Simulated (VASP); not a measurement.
**Input and output of a VASP PBE with spin–orbit coupling single-point calculation on SrSnO3 (cubic perovskite)**

INCAR

```
ISIF = 2
LREAL = .FALSE.
EDIFF = 1E-7
ENCUT = 520
PREC = Accurate
SIGMA = 0.01
MAGMOM = 0.0 0.0 0.0 0.0 0.0 0.0 0.0 0.0 0.0 0.0 0.0 0.0 0.0 0.0 0.0
NSW = 0
IBRION = -1
LSORBIT = .TRUE.
NELM = 120
ISMEAR = 0
GGA_COMPAT = .FALSE.
LWAVE = .FALSE.
GGA = PE
LCHARG = .FALSE.
LASPH = .TRUE.
NBANDS = 54
```

KPOINTS

```
KPOINTS created by Atomic Simulation Environment
0
Gamma
6 6 6
0 0 0
```

KPOINTS_OPT

```
special points
4
Reciprocal
0.0000000000 0.0000000000 0.0000000000 1
0.0000000000 0.5000000000 0.0000000000 1
0.5000000000 0.5000000000 0.0000000000 1
0.5000000000 0.5000000000 0.5000000000 1
```

POSCAR

```
Sr Sn O
 1.0000000000000000
     4.0599181135998306   -0.0000000000000000    0.0000000000000000
    -0.0000000000000000    4.0599181135998306    0.0000000000000000
     0.0000000000000000   -0.0000000000000000    4.0599181135998306
 Sr  Sn  O
   1   1   3
Cartesian
  0.0000000000000000  0.0000000000000000 -0.0000000000000000
  2.0299590567999153  2.0299590567999153  2.0299590567999153
  2.0299590567999153  2.0299590567999153  0.0000000000000000
  2.0299590567999153 -0.0000000000000000  2.0299590567999153
  0.0000000000000000  2.0299590567999153  2.0299590567999153
```

VASP ran with the recommended PBE PAW datasets (42 valence electrons in the cell).

Command

```
mpirun -np 1 vasp_ncl
```

OSZICAR

```
N       E                     dE             d eps       ncg     rms          rms(c)
DAV:   1     0.551785506253E+03    0.55179E+03   -0.20193E+04  2372   0.209E+03
DAV:   2     0.572332785409E+02   -0.49455E+03   -0.46387E+03  2424   0.623E+02
DAV:   3    -0.292790461205E+02   -0.86512E+02   -0.84814E+02  2340   0.215E+02
DAV:   4    -0.357477621865E+02   -0.64687E+01   -0.64084E+01  3100   0.594E+01
DAV:   5    -0.360123519438E+02   -0.26459E+00   -0.26406E+00  3522   0.105E+01    0.209E+01
DAV:   6    -0.311572591859E+02    0.48551E+01   -0.20117E+01  3126   0.592E+01    0.153E+01
DAV:   7    -0.312922128726E+02   -0.13495E+00   -0.22584E+00  2720   0.823E+00    0.934E+00
DAV:   8    -0.312697419972E+02    0.22471E-01   -0.33382E-01  3160   0.454E+00    0.415E+00
DAV:   9    -0.312612177460E+02    0.85243E-02   -0.19126E-02  3384   0.184E+00    0.553E-01
DAV:  10    -0.312567462750E+02    0.44715E-02   -0.33116E-02  3402   0.167E+00    0.155E-01
DAV:  11    -0.312573448902E+02   -0.59862E-03   -0.35609E-03  2978   0.511E-01    0.694E-02
DAV:  12    -0.312573951275E+02   -0.50237E-04   -0.30719E-04  3440   0.167E-01    0.433E-02
DAV:  13    -0.312573894461E+02    0.56815E-05   -0.37002E-05  3154   0.507E-02    0.270E-02
DAV:  14    -0.312573843231E+02    0.51230E-05   -0.49130E-05  3416   0.624E-02    0.452E-03
DAV:  15    -0.312573840974E+02    0.22567E-06   -0.44942E-06  2914   0.164E-02    0.226E-03
DAV:  16    -0.312573838422E+02    0.25521E-06   -0.30571E-07  2608   0.421E-03    0.143E-03
DAV:  17    -0.312573837259E+02    0.11634E-06   -0.28396E-08  1610   0.152E-03    0.417E-04
DAV:  18    -0.312573837062E+02    0.19716E-07   -0.77290E-09  1464   0.825E-04
   1 F= -.31257384E+02 E0= -.31257384E+02  d E =-.518535E-13  mag=    -0.0000     0.0000     0.0000
       N       E                     dE             ncg
DAV:   1     0.121020039591E+04   -0.27915E+04      492
DAV:   2    -0.658982283907E+03   -0.18692E+04      472
DAV:   3    -0.999263675395E+03   -0.34028E+03      480
DAV:   4    -0.102517154710E+04   -0.25908E+02      604
DAV:   5    -0.102637594588E+04   -0.12044E+01      680
DAV:   6    -0.102640381515E+04   -0.27869E-01      626
DAV:   7    -0.102640498963E+04   -0.11745E-02      712
DAV:   8    -0.102640503842E+04   -0.48797E-04      642
DAV:   9    -0.102640504165E+04   -0.32313E-05      616
DAV:  10    -0.102640504188E+04   -0.22896E-06      452
DAV:  11    -0.102640504190E+04   -0.18834E-07      384
```

From OUTCAR

```
k-points           NKPTS =     20   k-points in BZ     NKDIM =     20   number of bands    NBANDS=     54

   NELECT =      42.0000    total number of electrons

   dimension x,y,z NGX =    30 NGY =   30 NGZ =   30
   dimension x,y,z NGXF=    60 NGYF=   60 NGZF=   60

  energy-cutoff  :      520.00
  volume of cell :       66.92
      direct lattice vectors                 reciprocal lattice vectors
     4.059918114  0.000000000  0.000000000     0.246310387  0.000000000  0.000000000
     0.000000000  4.059918114  0.000000000     0.000000000  0.246310387  0.000000000
     0.000000000  0.000000000  4.059918114     0.000000000  0.000000000  0.246310387

 k-points in reciprocal lattice and weights: KPOINTS created by Atomic Simulation Env
   0.00000000  0.00000000  0.00000000       0.005
   0.16666667  0.00000000  0.00000000       0.028
   0.33333333  0.00000000  0.00000000       0.028
   0.50000000  0.00000000  0.00000000       0.014
   0.16666667  0.16666667  0.00000000       0.056
   0.33333333  0.16666667  0.00000000       0.111
   0.50000000  0.16666667  0.00000000       0.056
   0.33333333  0.33333333  0.00000000       0.056
   ...

 E-fermi :   4.6280

 k-point     1 :       0.0000    0.0000    0.0000
  band No.  band energies     occupation
      1     -28.5200      1.00000
      2     -28.5200      1.00000
      3     -16.2795      1.00000
      4     -16.2795      1.00000
      5     -16.2795      1.00000
      6     -16.2795      1.00000
      7     -15.1138      1.00000
      8     -15.1138      1.00000
      9     -15.1138      1.00000
     10     -15.1138      1.00000
     11     -14.6817      1.00000
     12     -14.6817      1.00000
     13     -13.5648      1.00000
     14     -13.5648      1.00000
     15     -11.2561      1.00000
     16     -11.2561      1.00000
     17     -10.1387      1.00000
     18     -10.1387      1.00000
     19     -10.1387      1.00000
     20     -10.1387      1.00000
     21     -10.1167      1.00000
     22     -10.1167      1.00000
     23     -10.1167      1.00000
     24     -10.1167      1.00000
     25      -0.5748      1.00000
     26      -0.5748      1.00000
     27      -0.3093      1.00000
     28      -0.3093      1.00000
     29      -0.3093      1.00000
     30      -0.3093      1.00000
     31       3.4946      1.00000
     32       3.4946      1.00000
     33       3.4946      1.00000
     34       3.4946      1.00000
     35       3.5104      1.00000
     36       3.5104      1.00000
     37       3.6908      1.00000
     38       3.6908      1.00000
     39       3.7605      1.00000
     40       3.7605      1.00000
     41       3.7605      1.00000
     42       3.7605      1.00000
     43       6.0205      0.00000
     44       6.0205      0.00000
     45       9.8051      0.00000
     46       9.8051      0.00000
     47       9.8051      0.00000
     48       9.8051      0.00000
     49      10.5933      0.00000
     50      10.5933      0.00000
     51      11.7589      0.00000
     52      11.7589      0.00000
     53      11.7648      0.00000
     54      11.8010      0.00000

 k-point     2 :       0.1667    0.0000    0.0000
  band No.  band energies     occupation
      1     -28.5167      1.00000
      2     -28.5167      1.00000
      3     -16.2789      1.00000
      4     -16.2789      1.00000
      5     -16.2162      1.00000
      6     -16.2162      1.00000
      7     -15.1151      1.00000
      8     -15.1151      1.00000
      9     -15.1006      1.00000
     10     -15.1006      1.00000
     11     -14.6860      1.00000
     12     -14.6860      1.00000
     13     -13.5055      1.00000
     14     -13.5055      1.00000
     15     -11.2670      1.00000
     16     -11.2670      1.00000
     17     -10.5946      1.00000
     18     -10.5946      1.00000
     19     -10.1262      1.00000
     20     -10.1262      1.00000
     21     -10.1100      1.00000
     22     -10.1100      1.00000
     23      -9.9520      1.00000
     24      -9.9520      1.00000
     25      -0.5077      1.00000
     26      -0.5077      1.00000
     27      -0.2768      1.00000
     28      -0.2768      1.00000
     29      -0.2523      1.00000
     30      -0.2523      1.00000
     31       3.1380      1.00000
     32       3.1380      1.00000
     33       3.3094      1.00000
     34       3.3094      1.00000
     35       3.4106      1.00000
     36       3.4106      1.00000
     37       3.4249      1.00000
     38       3.4249      1.00000
     39       3.6487      1.00000
     40       3.6487      1.00000
     41       3.6935      1.00000
     42       3.6935      1.00000
     43       7.0085      0.00000
     44       7.0085      0.00000
     45      10.1800      0.00000
     46      10.1800      0.00000
     47      10.2152      0.00000
     48      10.2152      0.00000
     49      11.1337      0.00000
     50      11.1337      0.00000
     51      11.8497      0.00000
     52      11.8497      0.00000
     53      12.0957      0.00000
     54      12.1087      0.00000

 k-point     3 :       0.3333    0.0000    0.0000
  band No.  band energies     occupation
      1     -28.5101      1.00000
      2     -28.5101      1.00000
      3     -16.2776      1.00000
      4     -16.2776      1.00000
      5     -16.0954      1.00000
      6     -16.0954      1.00000
      7     -15.1176      1.00000
      8     -15.1176      1.00000
      9     -15.0698      1.00000
     10     -15.0698      1.00000
     11     -14.6944      1.00000
     12     -14.6944      1.00000
     13     -13.2525      1.00000
     14     -13.2525      1.00000
     15     -11.6076      1.00000
     16     -11.6076      1.00000
     17     -11.0470      1.00000
     18     -11.0470      1.00000
     19     -10.1043      1.00000
     20     -10.1043      1.00000
     21     -10.0927      1.00000
     22     -10.0927      1.00000
     23      -9.8769      1.00000
     24      -9.8769      1.00000
     25      -0.3917      1.00000
     26      -0.3917      1.00000
     27      -0.2149      1.00000
     28      -0.2149      1.00000
     29      -0.0799      1.00000
     30      -0.0799      1.00000
     31       2.3110      1.00000
     32       2.3110      1.00000
     33       2.9735      1.00000
     34       2.9735      1.00000
     35       3.2890      1.00000
     36       3.2890      1.00000
     37       3.3147      1.00000
     38       3.3147      1.00000
     39       3.4866      1.00000
     40       3.4866      1.00000
     41       3.5278      1.00000
     42       3.5278      1.00000
     43       8.8603      0.00000
     44       8.8603      0.00000
     45      10.9837      0.00000
     46      10.9837      0.00000
     47      11.0409      0.00000
     48      11.0409      0.00000
     49      12.0154      0.00000
     50      12.0154      0.00000
     51      12.6029      0.00000
     52      12.6053      0.00000
     53      12.7897      0.00000
     54      12.8127      0.00000

 k-point     4 :       0.5000    0.0000    0.0000
  band No.  band energies     occupation
      1     -28.5069      1.00000
      2     -28.5069      1.00000
      3     -16.2770      1.00000
      4     -16.2770      1.00000
      5     -16.0395      1.00000
      6     -16.0395      1.00000
      7     -15.1189      1.00000
      8     -15.1189      1.00000
      9     -15.0530      1.00000
     10     -15.0530      1.00000
     11     -14.6985      1.00000
     12     -14.6985      1.00000
     13     -12.9048      1.00000
     14     -12.9048      1.00000
     15     -12.1683      1.00000
     16     -12.1683      1.00000
     17     -11.0818      1.00000
     18     -11.0818      1.00000
     19     -10.0961      1.00000
     20     -10.0961      1.00000
     21     -10.0812      1.00000
     22     -10.0812      1.00000
     23      -9.8504      1.00000
     24      -9.8504      1.00000
     25      -0.3450      1.00000
     26      -0.3450      1.00000
     27      -0.1859      1.00000
     28      -0.1859      1.00000
     29       0.0539      1.00000
     30       0.0539      1.00000
     31       1.9370      1.00000
     32       1.9370      1.00000
     33       2.8222      1.00000
     34       2.8222      1.00000
     35       3.2782      1.00000
     36       3.2782      1.00000
     37       3.3234      1.00000
     38       3.3234      1.00000
     39       3.3637      1.00000
     40       3.3637      1.00000
     41       3.3901      1.00000
     42       3.3901      1.00000
     43      10.0187      0.00000
     44      10.0187      0.00000
     45      11.3861      0.00000
     46      11.3861      0.00000
     47      11.4682      0.00000
     48      11.4682      0.00000
     49      12.1063      0.00000
     50      12.1063      0.00000
     51      13.1490      0.00000
     52      13.1490      0.00000
     53      13.1847      0.00000
     54      13.1847      0.00000

 ...

  Total        2.4721772      2.4721772      2.4721772      0.0000000      0.0000000     -0.0000000
  in kB       59.1886396     59.1886396     59.1886396      0.0000000      0.0000000     -0.0000000
  external PRESSURE =      59.1886396 kB  Pullay stress =       0.0000000 kB

 POSITION                                       TOTAL-FORCE (eV/Angst)
 -----------------------------------------------------------------------------------
      0.00000      0.00000      0.00000         0.000000      0.000000      0.000000
      2.02996      2.02996      2.02996         0.000000      0.000000      0.000000
      2.02996      2.02996      0.00000         0.000000      0.000000      0.000000
      2.02996      0.00000      2.02996         0.000000      0.000000      0.000000
      0.00000      2.02996      2.02996         0.000000      0.000000      0.000000
 -----------------------------------------------------------------------------------
    total drift:                                0.000000      0.000000      0.000000

  FREE ENERGIE OF THE ION-ELECTRON SYSTEM (eV)
  ---------------------------------------------------
  free  energy   TOTEN  =       -31.2573837062 eV

  energy  without entropy=      -31.2573837062  energy(sigma->0) =      -31.25738371
```

```yaml
gap_between_bands_v_and_c: 1.44 eV
least_direct_gap: 2.26 eV
```

Band v is the last that the valence electrons fill when counted band by band, and c is the next.

The run took about 2.9 min on one core of a shared host (Intel Xeon Platinum 8488C) and held 0.39 GiB at most.
